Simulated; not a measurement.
Level of theory: DFT PBE, scalar-relativistic, plane waves, PAW. All cells share a 420 eV cutoff and Γ-centred k meshes spaced at most about 0.3 Å⁻¹ (about 0.25 or finer for metals, 2π included). No spin polarisation in the final relaxations.

These are static total energies at zero pressure.

Compare these two cells of LiGaI2, each relaxed at this level.

A.

```yaml
crystal:
  lattice:
    - [5.47573, 0.00000, 0.00000]
    - [0.00000, 5.47573, 0.00000]
    - [0.00000, 0.00000, 5.74076]
  atoms:
    - { symbol: Li, position: [0.00000, 0.00000, 0.64180] }
    - { symbol: Ga, position: [0.00000, 0.00000, 0.14553] }
    - { symbol: I, position: [0.50000, 0.00000, 0.42375] }
    - { symbol: I, position: [0.00000, 0.50000, 0.42375] }
```

B.

```yaml
crystal:
  lattice:
    - [2.68599, -7.76216, 0.00000]
    - [2.68599, 7.76216, 0.00000]
    - [0.00000, 0.00000, 4.34769]
  atoms:
    - { symbol: Li, position: [0.00000, 0.00000, 0.00000] }
    - { symbol: Ga, position: [0.50000, 0.50000, 0.00000] }
    - { symbol: I, position: [0.63634, 0.36366, 0.50000] }
    - { symbol: I, position: [0.36366, 0.63634, 0.50000] }
```

Question: Which is lower in energy, and by how much?

Answer: A is lower, by 265 meV/atom. A has space group P4mm (No. 99), 43.0 Å³/atom and a gap of 0.21 eV on its mesh; B has space group Cmmm (No. 65), 45.3 Å³/atom and no gap. Counting I atoms around Ga and Li (those within 1.25 times the shortest such distance or 1.15 times the sum of covalent radii; the shortest distance is added where it is long for a bond), A has Li 4, Ga 4 from 3.2 Å and B has Li 8 from 4.1 Å, Ga 4. In A, around Li lie 2 Ga at 2.85–2.89 Å and 4 I at 3.01 Å; Ga is surrounded by 2 Li at 2.85–2.89 Å and 4 I at 3.17 Å; I is surrounded by 2 Li at 3.01 Å, 2 Ga at 3.17 Å and 4 I at 3.87 Å. In B, around Li lie 2 Ga at 2.69 Å; Ga is surrounded by 2 Li at 2.69 Å and 4 I at 3.03 Å; around I lie 2 Ga at 3.03 Å. Both come from invented guesses. A third cell relaxed alike, in R-3m, lies 0.30 eV/atom below the lower of the two.

No dispersion correction is applied, so the spacing and binding between layers, chains or molecules are poorly described (Cmmm), and this can change margins and order among such cells. These runs have no spin–orbit coupling, which can matter for I. Kohn–Sham gaps at this level usually fall short of measured ones. The missing spin–orbit coupling can work the other way here. A magnetic state wasn't ruled out in cells without spin, among them Cmmm. Cells relaxed within their symmetry can be saddle points.

Run times: 3 of the runs behind this (PBE cell relaxation; inputs of 4 atoms) needed 33 s to 5.4 min of wall time each, on one thread of Intel Xeon 6975P-C (Granite Rapids). Launch command: `dft run input.yaml --threads 1 --pin off --max-ram 2560MiB --backend cpu --events-out ev --progress --plain --runs-dir out`. The hosts were shared, so the times are rough. The program was a development build.
